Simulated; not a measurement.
The calculation used an electronic-structure code, DFT PBE, scalar-relativistic, plane waves, PAW. Settings: cutoff 420 eV, Γ-centred meshes spaced at most about 0.3 Å⁻¹, and about 0.25 Å⁻¹ or finer for metals (2π included), Gaussian smearing. No spin polarisation.

All energies are static (0 K, no zero-point motion).

Question: Which of these relaxed structures of MoRu₅ is the lowest in energy?
A.

```cif
data_structure
_symmetry_space_group_name_H-M 'P-62m'
_symmetry_Int_Tables_number 189
_cell_length_a 4.7544
_cell_length_b 4.7544
_cell_length_c 4.3163
_cell_angle_alpha 90.000
_cell_angle_beta 90.000
_cell_angle_gamma 120.000
_cell_volume 84.50
loop_
_atom_site_label
_atom_site_type_symbol
_atom_site_symmetry_multiplicity
_atom_site_Wyckoff_symbol
_atom_site_fract_x
_atom_site_fract_y
_atom_site_fract_z
_atom_site_occupancy
Mo1 Mo 1 a 0.00000 0.00000 0.00000 1
Ru1 Ru 2 c 0.33333 0.66667 0.00000 1
Ru2 Ru 3 g 0.66152 0.66152 0.50000 1
```

B.

```cif
data_structure
_symmetry_space_group_name_H-M 'P-6m2'
_symmetry_Int_Tables_number 187
_cell_length_a 2.7383
_cell_length_b 2.7383
_cell_length_c 13.0345
_cell_angle_alpha 90.000
_cell_angle_beta 90.000
_cell_angle_gamma 120.000
_cell_volume 84.65
loop_
_atom_site_label
_atom_site_type_symbol
_atom_site_symmetry_multiplicity
_atom_site_Wyckoff_symbol
_atom_site_fract_x
_atom_site_fract_y
_atom_site_fract_z
_atom_site_occupancy
Mo1 Mo 1 b 0.00000 0.00000 0.50000 1
Ru1 Ru 1 c 0.33333 0.66667 0.00000 1
Ru2 Ru 2 h 0.33333 0.66667 0.32874 1
Ru3 Ru 2 g 0.00000 0.00000 0.83674 1
```

C.

```cif
data_structure
_symmetry_space_group_name_H-M 'P-3m1'
_symmetry_Int_Tables_number 164
_cell_length_a 2.7125
_cell_length_b 2.7125
_cell_length_c 13.3426
_cell_angle_alpha 90.000
_cell_angle_beta 90.000
_cell_angle_gamma 120.000
_cell_volume 85.02
loop_
_atom_site_label
_atom_site_type_symbol
_atom_site_symmetry_multiplicity
_atom_site_Wyckoff_symbol
_atom_site_fract_x
_atom_site_fract_y
_atom_site_fract_z
_atom_site_occupancy
Mo1 Mo 1 b 0.00000 0.00000 0.50000 1
Ru1 Ru 2 d 0.66667 0.33333 0.67086 1
Ru2 Ru 2 d 0.66667 0.33333 0.16417 1
Ru3 Ru 1 a 0.00000 0.00000 0.00000 1
```

Answer: A. The next of these, B, lies 61 meV/atom higher. Forms: A P-62m; B P-6m2; C P-3m1. Counting all near atoms (those within 1.25 times the shortest distance at each site): A has Mo 12, Ru 12; B has Mo 12, Ru 12; C has Mo 12, Ru 12. All come from invented guesses.

Cells relaxed within their symmetry can be saddle points. Some candidate types were left out of the draw beforehand, so a known form may be missing.
